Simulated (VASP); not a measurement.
# ZnS: gap renormalisation by electron-phonon coupling

ZnS, F-43m (no. 216), 2 atoms in the cell. LDA, electron-phonon self-energy by perturbation theory (Fan-Migdal and Debye-Waller); PAW potentials Zn, S (LDA set).

Dense mesh (KPOINTS_ELPH): 13 × 13 × 13; Supercell: 4 × 4 × 4.

## Input

INCAR.step1:
```
SYSTEM = ZnS
ALGO = Normal
EDIFF = 1E-8
EDIFFG = -0.001
EFERMI = MIDGAP
ENCUT = 360
GGA = CA
IBRION = 2
ISIF = 3
ISMEAR = 0
LASPH = .True.
LCHARG = .False.
LREAL = .False.
LWAVE = .False.
NELM = 100
NSW = 60
PREC = Accurate
SIGMA = 0.01
```

INCAR.step2, as INCAR.step1 but for:
```
- EDIFFG = -0.001
- IBRION = 2
- ISIF = 3
- NSW = 60
+ LEPSILON = .True.
```

INCAR.step3:
```
SYSTEM = ZnS
ALGO = Normal
EDIFF = 1E-7
EFERMI = MIDGAP
ELPH_POT_GENERATE = .True.
ELPH_POT_LATTICE = 0.0000000000 2.6479707730 2.6479707730 2.6479707730 0.0000000000 2.6479707730 2.6479707730 2.6479707730 0.0000000000
ENCUT = 360
GGA = CA
IBRION = 6
ISMEAR = 0
LASPH = .True.
LCHARG = .False.
LREAL = .False.
LWAVE = .False.
NELM = 100
NFREE = 2
NSW = 1
PHON_BORN_CHARGES = 1.90971 0.00000 0.00000 0.00000 1.90971 0.00000 0.00000 0.00000 1.90971 -1.90971 0.00000 0.00000 0.00000 -1.90971 0.00000 0.00000 0.00000 -1.90971
PHON_DIELECTRIC = 6.13781 0.00000 0.00000 0.00000 6.13781 0.00000 0.00000 0.00000 6.13781
POTIM = 0.015
PREC = Accurate
SIGMA = 0.01
```

INCAR.step4:
```
SYSTEM = ZnS
ALGO = Normal
EDIFF = 1E-8
EFERMI = MIDGAP
ELPH_IGNORE_IMAG_PHONONS = .True.
ELPH_MODE = RENORM
ELPH_NBANDS = -2
ELPH_SELFEN_DELTA = 0.01
ELPH_SELFEN_TEMPS = 0 100 200 300 400 500 600
ENCUT = 360
ENCUTLR = 50
GGA = CA
ISMEAR = 0
KPAR = 8
KPOINTS_OPT_MODE = 2
LASPH = .True.
LCHARG = .False.
LREAL = .False.
LWAVE = .False.
NELM = 100
PREC = Accurate
SIGMA = 0.01
```

KPOINTS.step1:
```
k-points
0
Gamma
  10 10 10
```

KPOINTS.step2:
```
k-points
0
Gamma
  11 11 11
```

KPOINTS.step3:
```
Automatic mesh
0
Gamma
  1 1 1
  0 0 0
```

KPOINTS.step4:
```
Automatic mesh
0
Gamma
  9 9 9
  0 0 0
```

KPOINTS_ELPH:
```
Automatic mesh
0
Gamma
  13 13 13
  0 0 0
```

POSCAR.step1:
```
ZnS
1.0
    0.0000000000      2.7020000000      2.7020000000
    2.7020000000      0.0000000000      2.7020000000
    2.7020000000      2.7020000000      0.0000000000
Zn S
1 1
Direct
    0.7500000000      0.7500000000      0.7500000000
    0.0000000000      0.0000000000      0.0000000000
```

POSCAR.step2:
```
Zn S
 1.0000000000000000
    -0.0000000000000000    2.6479707729753899    2.6479707729753899
     2.6479707729753899    0.0000000000000000    2.6479707729753899
     2.6479707729753899    2.6479707729753899   -0.0000000000000000
 Zn  S
   1   1
Direct
  0.7500000000000000  0.7500000000000000  0.7500000000000001
  0.0000000000000000  0.0000000000000000 -0.0000000000000000
```

POSCAR.step3:
```
Zn S
 1.0000000000000000
     0.0000000000000000   10.5918830919015594   10.5918830919015594
    10.5918830919015594    0.0000000000000000   10.5918830919015594
    10.5918830919015594   10.5918830919015594    0.0000000000000000
 Zn  S
  64  64
Direct
  0.1875000000000000  0.1875000000000000  0.1875000000000000
  0.1875000000000000  0.1875000000000000  0.4375000000000001
  0.1875000000000000  0.1875000000000000  0.6875000000000001
  0.1875000000000001  0.1875000000000001  0.9375000000000000
  0.1875000000000000  0.4375000000000000  0.1875000000000000
  0.1874999999999999  0.4375000000000001  0.4375000000000001
  0.1874999999999998  0.4374999999999997  0.6875000000000003
  0.1875000000000001  0.4375000000000001  0.9375000000000000
  0.1875000000000000  0.6875000000000001  0.1875000000000000
  0.1874999999999999  0.6875000000000000  0.4375000000000002
  0.1875000000000001  0.6875000000000000  0.6875000000000000
  0.1875000000000001  0.6874999999999999  0.9375000000000000
  0.1875000000000000  0.9375000000000000  0.1875000000000000
  0.1875000000000001  0.9375000000000000  0.4375000000000000
  0.1875000000000001  0.9374999999999999  0.6875000000000000
  0.1875000000000001  0.9375000000000000  0.9375000000000000
  0.4375000000000000  0.1875000000000000  0.1875000000000000
  0.4375000000000001  0.1874999999999999  0.4375000000000001
  0.4374999999999997  0.1874999999999998  0.6875000000000003
  0.4375000000000001  0.1875000000000001  0.9375000000000000
  0.4375000000000001  0.4375000000000001  0.1874999999999999
  0.4375000000000001  0.4375000000000001  0.4375000000000001
  0.4375000000000001  0.4375000000000001  0.6875000000000000
  0.4375000000000001  0.4375000000000001  0.9375000000000000
  0.4375000000000000  0.6875000000000001  0.1875000000000000
  0.4374999999999999  0.6875000000000000  0.4375000000000002
  0.4375000000000001  0.6875000000000000  0.6875000000000000
  0.4375000000000001  0.6874999999999999  0.9375000000000000
  0.4374999999999998  0.9374999999999999  0.1875000000000002
  0.4375000000000001  0.9375000000000000  0.4375000000000001
  0.4375000000000001  0.9374999999999999  0.6875000000000000
  0.4375000000000001  0.9375000000000000  0.9374999999999999
  0.6875000000000001  0.1875000000000000  0.1875000000000000
  0.6875000000000000  0.1874999999999999  0.4375000000000002
  0.6875000000000000  0.1875000000000001  0.6875000000000000
  0.6874999999999999  0.1875000000000001  0.9375000000000000
  0.6875000000000001  0.4375000000000000  0.1875000000000000
  0.6875000000000001  0.4375000000000000  0.4375000000000002
  0.6875000000000000  0.4375000000000001  0.6875000000000000
  0.6874999999999999  0.4375000000000001  0.9375000000000000
  0.6875000000000000  0.6875000000000000  0.1875000000000001
  0.6875000000000000  0.6875000000000000  0.4375000000000001
  0.6875000000000000  0.6875000000000000  0.6875000000000000
  0.6874999999999999  0.6874999999999999  0.9375000000000000
  0.6875000000000000  0.9375000000000000  0.1875000000000003
  0.6875000000000002  0.9375000000000002  0.4374999999999999
  0.6875000000000000  0.9374999999999999  0.6875000000000000
  0.6874999999999999  0.9375000000000000  0.9375000000000000
  0.9375000000000000  0.1874999999999999  0.1875000000000001
  0.9375000000000000  0.1875000000000001  0.4375000000000000
  0.9374999999999999  0.1875000000000001  0.6875000000000000
  0.9375000000000000  0.1875000000000001  0.9375000000000000
  0.9374999999999999  0.4374999999999998  0.1875000000000002
  0.9375000000000000  0.4375000000000001  0.4375000000000001
  0.9374999999999999  0.4375000000000001  0.6875000000000000
  0.9375000000000000  0.4375000000000001  0.9374999999999999
  0.9375000000000000  0.6875000000000000  0.1875000000000003
  0.9375000000000000  0.6875000000000000  0.4375000000000001
  0.9374999999999999  0.6875000000000000  0.6875000000000000
[... 24 lines left out ...]
  0.2499999999999998 -0.0000000000000002  0.7500000000000002
  0.2500000000000000  0.2500000000000000 -0.0000000000000000
  0.2500000000000000  0.2500000000000000  0.2500000000000000
  0.2500000000000000  0.2500000000000000  0.5000000000000001
  0.2499999999999999  0.2499999999999999  0.7500000000000001
  0.2500000000000001  0.4999999999999999 -0.0000000000000000
  0.2500000000000001  0.5000000000000001  0.2499999999999999
  0.2499999999999998  0.4999999999999998  0.5000000000000002
  0.2500000000000002  0.5000000000000002  0.7499999999999998
  0.2500000000000000  0.7500000000000001 -0.0000000000000000
  0.2500000000000000  0.7500000000000001  0.2500000000000001
  0.2500000000000000  0.7500000000000000  0.5000000000000000
  0.2500000000000000  0.7500000000000001  0.7500000000000000
  0.4999999999999999  0.0000000000000000 -0.0000000000000000
  0.5000000000000001  0.0000000000000000  0.2500000000000000
  0.4999999999999999 -0.0000000000000001  0.5000000000000001
  0.4999999999999998 -0.0000000000000001  0.7500000000000001
  0.4999999999999999  0.2500000000000000 -0.0000000000000000
  0.5000000000000001  0.2500000000000001  0.2499999999999999
  0.4999999999999998  0.2499999999999998  0.5000000000000002
  0.5000000000000002  0.2500000000000002  0.7499999999999998
  0.4999999999999999  0.4999999999999999 -0.0000000000000000
  0.4999999999999999  0.4999999999999999  0.2500000000000001
  0.4999999999999999  0.4999999999999999  0.4999999999999999
  0.4999999999999998  0.4999999999999998  0.7500000000000001
  0.4999999999999999  0.7500000000000001 -0.0000000000000000
  0.4999999999999998  0.7499999999999998  0.2500000000000002
  0.5000000000000000  0.7500000000000001  0.5000000000000000
  0.4999999999999998  0.7500000000000000  0.7500000000000001
  0.7500000000000001  0.0000000000000000 -0.0000000000000000
  0.7500000000000001  0.0000000000000001  0.2499999999999999
  0.7500000000000001  0.0000000000000000  0.5000000000000000
  0.7500000000000000 -0.0000000000000001  0.7500000000000001
  0.7500000000000001  0.2500000000000000 -0.0000000000000000
  0.7500000000000001  0.2500000000000000  0.2500000000000001
  0.7500000000000001  0.2500000000000001  0.4999999999999999
  0.7500000000000001  0.2500000000000000  0.7500000000000000
  0.7500000000000002  0.5000000000000000 -0.0000000000000001
  0.7499999999999998  0.4999999999999998  0.2500000000000002
  0.7500000000000002  0.5000000000000001  0.4999999999999999
  0.7500000000000000  0.4999999999999998  0.7500000000000001
  0.7500000000000001  0.7500000000000001 -0.0000000000000000
  0.7500000000000001  0.7500000000000001  0.2499999999999999
  0.7500000000000001  0.7500000000000001  0.5000000000000000
  0.7500000000000000  0.7500000000000000  0.7500000000000001
```

Commands (each step's output is kept before the next begins):
```
cat potpaw_LDA.64/Zn/POTCAR potpaw_LDA.64/S/POTCAR > POTCAR
cp INCAR.step1 INCAR
cp KPOINTS.step1 KPOINTS
cp POSCAR.step1 POSCAR
mpirun -np 8 vasp_std > vasp.out
cp CONTCAR POSCAR
cp INCAR.step2 INCAR
cp KPOINTS.step2 KPOINTS
cp POSCAR.step2 POSCAR
mpirun -np 8 vasp_std > vasp.out
cp INCAR.step3 INCAR
cp KPOINTS.step3 KPOINTS
cp POSCAR.step3 POSCAR
mpirun -np 8 vasp_gam > vasp.out
cp CONTCAR_ELPH POSCAR
cp INCAR.step4 INCAR
cp KPOINTS.step4 KPOINTS
mpirun -np 8 vasp_std > vasp.out
```

## Result

- Zero-point change of the fundamental gap (meV): -47.5
- Zero-point change of the direct gap (meV): -47.5
- Change of the fundamental gap at 300 K (meV): -106.2
- Gap without the coupling (eV): 2.159

Change of the gap by electron-phonon coupling:

| T (K) | fundamental (meV) | direct (meV) |
|---|---|---|
| 0 | -47.5 | -47.5 |
| 100 | -55.5 | -55.5 |
| 200 | -77.6 | -77.6 |
| 300 | -106.2 | -106.2 |
| 400 | -137.3 | -137.3 |
| 500 | -169.6 | -169.6 |
| 600 | -202.5 | -202.5 |

Limits: In a polar crystal the result changes slowly with the q mesh; points of the mesh where the interpolated phonons come out imaginary (near Gamma, with a small supercell) are skipped; the supercell of the potential isn't shown to be converged; the gap is that between points of the mesh, which can miss the true band edges.

VASP 6.6.1 took 3753 s on 8 cores (Intel Xeon Platinum 8488C (Sapphire Rapids)), a shared host.
